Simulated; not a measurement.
**Band structure of BiSb**

```yaml
crystal:
  lattice:
    - [0.00000, 3.19668, 3.19668]
    - [3.19668, 0.00000, 3.19668]
    - [3.19668, 3.19668, 0.00000]
  atoms:
    - { symbol: Bi, position: [0.00000, 0.00000, 0.00000] }
    - { symbol: Sb, position: [0.50000, 0.50000, 0.50000] }
```

Atoms are numbered in the order listed.

The structure comes from a relaxation in the same program, started in the rocksalt type, and has space group Fm-3m. Whether it is a known phase or the ground state wasn't checked.

No spin–orbit coupling, which matters for the heavy atoms here.

Theory: DFT, PBE, all-electron LAPW, scalar-relativistic.

Settings: a Γ-centred 10×10×10 k mesh, Fermi–Dirac smearing of 0.05 eV, basis error target 0.25 meV/atom, no spin polarisation.

Points in fractions of the reciprocal vectors of this cell: Γ (0, 0, 0), X (0.5, 0, 0.5), U (0.625, 0.25, 0.625), K (0.375, 0.375, 0.75), L (0.5, 0.5, 0.5), W (0.5, 0.25, 0.75). The path joins them by straight lines in the order Γ–X–U–K–Γ–L–W–X; legs that retrace an earlier one aren't tabulated. Energies are in eV from the Fermi level.

Task: Metal or insulator at this level of theory?

Result: No gap opens: metallic or semimetallic.

Task: Tabulate bands 26 to 33, counted from the lowest band of the run, along the path.

Result: 
| k (1/Å) | point | band 26 | band 27 | band 28 | band 29 | band 30 | band 31 | band 32 | band 33 |
| --- | --- | --- | --- | --- | --- | --- | --- | --- | --- |
| 0.00 | Γ | -12.66 | -5.96 | -1.39 | -1.39 | -1.39 | 3.23 | 3.23 | 3.23 |
| 0.25 |  | -12.47 | -6.51 | -1.74 | -1.74 | -0.30 | 1.16 | 3.44 | 3.44 |
| 0.49 |  | -11.92 | -7.35 | -2.42 | -2.42 | -1.76 | 2.20 | 3.41 | 4.01 |
| 0.74 |  | -11.20 | -7.85 | -4.07 | -2.97 | -2.97 | 2.81 | 4.73 | 4.73 |
| 0.98 | X | -10.82 | -7.94 | -5.07 | -3.17 | -3.17 | 2.61 | 5.10 | 5.10 |
| 1.07 |  | -10.81 | -8.01 | -5.04 | -3.14 | -3.12 | 2.72 | 4.93 | 4.95 |
| 1.16 |  | -10.76 | -8.19 | -4.97 | -3.03 | -2.97 | 3.04 | 4.49 | 4.57 |
| 1.24 |  | -10.70 | -8.45 | -4.84 | -2.86 | -2.75 | 3.53 | 3.90 | 4.07 |
| 1.33 | U | -10.65 | -8.71 | -4.66 | -2.62 | -2.48 | 3.26 | 3.43 | 4.28 |
| 1.48 |  | -10.64 | -8.81 | -4.44 | -3.33 | -1.30 | 1.76 | 4.25 | 4.86 |
| 1.63 |  | -10.64 | -8.86 | -4.00 | -3.96 | 0.02 | 0.32 | 5.08 | 5.12 |
| 1.78 |  | -10.64 | -8.81 | -4.44 | -3.33 | -1.30 | 1.76 | 4.25 | 4.86 |
| 1.93 | K | -10.65 | -8.71 | -4.66 | -2.62 | -2.48 | 3.26 | 3.43 | 4.28 |
| 2.19 |  | -10.98 | -8.81 | -3.87 | -1.52 | -1.38 | 1.38 | 1.75 | 5.12 |
| 2.45 |  | -11.82 | -7.86 | -2.81 | -0.13 | -0.02 | 0.10 | 0.45 | 4.12 |
| 2.71 |  | -12.44 | -6.62 | -1.81 | -1.07 | -0.85 | 1.98 | 1.99 | 3.46 |
| 2.97 | Γ | -12.66 | -5.96 | -1.39 | -1.39 | -1.39 | 3.23 | 3.23 | 3.23 |
| 3.19 |  | -12.51 | -6.44 | -1.34 | -1.34 | -1.18 | 2.61 | 2.64 | 2.64 |
| 3.40 |  | -12.09 | -7.52 | -1.18 | -1.18 | -0.82 | 1.55 | 1.55 | 1.57 |
| 3.61 |  | -11.44 | -8.70 | -0.84 | -0.84 | -0.51 | 0.53 | 0.53 | 0.69 |
| 3.83 | L | -10.97 | -9.37 | -0.30 | -0.30 | -0.27 | -0.24 | -0.24 | 0.23 |
| 4.00 |  | -10.92 | -9.29 | -1.87 | -1.74 | -0.24 | -0.03 | 1.56 | 1.70 |
| 4.17 |  | -10.78 | -9.09 | -3.15 | -3.04 | -0.12 | 0.14 | 3.46 | 3.53 |
| 4.35 |  | -10.64 | -8.86 | -4.00 | -3.96 | 0.02 | 0.32 | 5.08 | 5.12 |
| 4.52 | W | -10.57 | -8.74 | -4.30 | -4.30 | 0.08 | 0.40 | 5.33 | 5.33 |
| 4.64 |  | -10.62 | -8.63 | -4.62 | -3.93 | -1.06 | 1.68 | 4.28 | 5.60 |
| 4.77 |  | -10.71 | -8.36 | -4.87 | -3.57 | -2.14 | 3.15 | 3.41 | 5.33 |
| 4.89 |  | -10.79 | -8.07 | -5.02 | -3.28 | -2.89 | 2.82 | 4.47 | 5.16 |
| 5.01 | X | -10.82 | -7.94 | -5.07 | -3.17 | -3.17 | 2.61 | 5.10 | 5.10 |

The run behind this (2 atoms in its input) took 25 s (wall time) on one thread (processor not recorded). The program was a development build.
